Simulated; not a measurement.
Method: DFT PBE, scalar-relativistic, plane waves, PAW. Settings: cutoff 420 eV, Γ-centred meshes spaced at most about 0.3 Å⁻¹, and about 0.25 Å⁻¹ or finer for metals (2π included), Gaussian smearing. No spin polarisation.

Temperature and zero-point effects are left out.

Question: Which of these relaxed structures of TePd₂Se₅ is the lowest in energy?
A.

```cif
data_structure
_symmetry_space_group_name_H-M 'P-3m1'
_symmetry_Int_Tables_number 164
_cell_length_a 3.8615
_cell_length_b 3.8615
_cell_length_c 14.7545
_cell_angle_alpha 90.000
_cell_angle_beta 90.000
_cell_angle_gamma 120.000
_cell_volume 190.53
loop_
_atom_site_label
_atom_site_type_symbol
_atom_site_symmetry_multiplicity
_atom_site_Wyckoff_symbol
_atom_site_fract_x
_atom_site_fract_y
_atom_site_fract_z
_atom_site_occupancy
Te1 Te 1 a 0.00000 0.00000 0.00000 1
Pd1 Pd 2 d 0.66667 0.33333 0.60658 1
Se1 Se 2 d 0.66667 0.33333 0.88281 1
Se2 Se 1 b 0.00000 0.00000 0.50000 1
Se3 Se 2 d 0.33333 0.66667 0.68441 1
```

B.

```cif
data_structure
_symmetry_space_group_name_H-M 'P-1'
_symmetry_Int_Tables_number 2
_cell_length_a 5.8769
_cell_length_b 6.1534
_cell_length_c 6.1625
_cell_angle_alpha 89.582
_cell_angle_beta 89.607
_cell_angle_gamma 82.683
_cell_volume 221.03
loop_
_atom_site_label
_atom_site_type_symbol
_atom_site_symmetry_multiplicity
_atom_site_Wyckoff_symbol
_atom_site_fract_x
_atom_site_fract_y
_atom_site_fract_z
_atom_site_occupancy
Te1 Te 1 c 0.00000 0.50000 0.00000 1
Pd1 Pd 1 a 0.00000 0.00000 0.00000 1
Pd2 Pd 1 f 0.50000 0.00000 0.50000 1
Se1 Se 2 i 0.39205 0.90247 0.13484 1
Se2 Se 2 i 0.12550 0.87960 0.61846 1
Se3 Se 1 e 0.50000 0.50000 0.00000 1
```

C.

```cif
data_structure
_symmetry_space_group_name_H-M 'P-6m2'
_symmetry_Int_Tables_number 187
_cell_length_a 3.8171
_cell_length_b 3.8171
_cell_length_c 13.7490
_cell_angle_alpha 90.000
_cell_angle_beta 90.000
_cell_angle_gamma 120.000
_cell_volume 173.49
loop_
_atom_site_label
_atom_site_type_symbol
_atom_site_symmetry_multiplicity
_atom_site_Wyckoff_symbol
_atom_site_fract_x
_atom_site_fract_y
_atom_site_fract_z
_atom_site_occupancy
Te1 Te 1 f 0.66667 0.33333 0.50000 1
Pd1 Pd 2 h 0.33333 0.66667 0.24382 1
Se1 Se 2 g 0.00000 0.00000 0.34355 1
Se2 Se 2 i 0.66667 0.33333 0.85455 1
Se3 Se 1 c 0.33333 0.66667 0.00000 1
```

Answer: A. The next of these, B, lies 17 meV/atom higher. Forms: A P-3m1; B P-1; C P-6m2. Counting Se atoms around Pd and Te (those within 1.25 times the shortest such distance or 1.15 times the sum of covalent radii, 1.27 where that leaves under three; a plus sign parts nearer from farther groups; the shortest distance is added where it exceeds 1.18 times the sum of covalent radii): A has Te 6, Pd 6; B has Te 2+2, Pd 4; C has Te 6 from 3.1 Å, Pd 6. B holds Se–Se chains (shortest 2.44 Å) (bonds between like non-metal atoms; other contacts aren't counted). All come from invented guesses. The lowest form computed isn't among them: it has space group Cmcm (No. 63), 22.7 Å³/atom and lies 15 meV/atom below the best shown.

The k mesh leaves some 4 meV/atom of noise in the energy of each metallic cell. No dispersion correction is applied, so the spacing and binding between layers, chains or molecules are poorly described (P-3m1), and this can change margins and order among such cells. Spin–orbit coupling, which can matter for Te, is left out. Cells relaxed within their symmetry can be saddle points. Some types were kept out of the candidates beforehand, so the set may lack a known form.
